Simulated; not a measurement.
All numbers below come from an electronic-structure code, DFT PBE, scalar-relativistic, plane waves, PAW. Settings: cutoff 420 eV, Γ-centred meshes spaced at most about 0.3 Å⁻¹, and about 0.25 Å⁻¹ or finer for metals (2π included), Gaussian smearing. No spin polarisation.

All energies are static (0 K, no zero-point motion).

Two relaxed structures of Zn2S:

A.

```xyz
9
Lattice="6.6470 0.0000 0.0000 -3.3235 5.7565 0.0000 0.0000 0.0000 6.3274" Properties=species:S:1:pos:R:3 pbc="T T T"
Zn    1.8262    1.9445    2.1425
Zn    4.0499    0.6093    4.2516
Zn    4.0943    3.2027    0.0333
Zn    0.7708    2.5538    4.1849
Zn   -1.4973    3.8120    2.0758
Zn    0.7264    5.1472    6.2940
S     3.2244    0.0000    2.1091
S    -1.6122    2.7924    4.2182
S     1.7113    2.9641    0.0000
```

B.

```xyz
3
Lattice="0.0000 3.0911 3.0911 3.0911 0.0000 3.0911 3.0911 3.0911 0.0000" Properties=species:S:1:pos:R:3 pbc="T T T"
Zn    1.5455    1.5455    1.5455
Zn    4.6366    4.6366    4.6366
S     3.0911    3.0911    3.0911
```

Problem. Which is lower in energy, and by how much?

Solution. A is lower, by 0.37 eV/atom. A has space group P3_121 (No. 152), 26.9 Å³/atom and a gap of 1.33 eV on its mesh; B has the anti-fluorite type, space group Fm-3m (No. 225), 19.7 Å³/atom and no gap. Counting S atoms around Zn (those within 1.25 times the shortest such distance or 1.15 times the sum of covalent radii), A has Zn 2 and B has Zn 4. The lower one is the more open, so pressure narrows the difference. In A, Zn has 2 S at 2.38–2.40 Å and 1 Zn at 2.38 Å; around S lie 4 Zn at 2.38–2.40 Å. In B, Zn is surrounded by 4 S at 2.68 Å and 6 Zn at 3.09 Å; S is surrounded by 8 Zn at 2.68 Å. Both come from invented guesses.

Kohn–Sham gaps at this level usually fall short of measured ones. Cells relaxed within their symmetry can be saddle points.
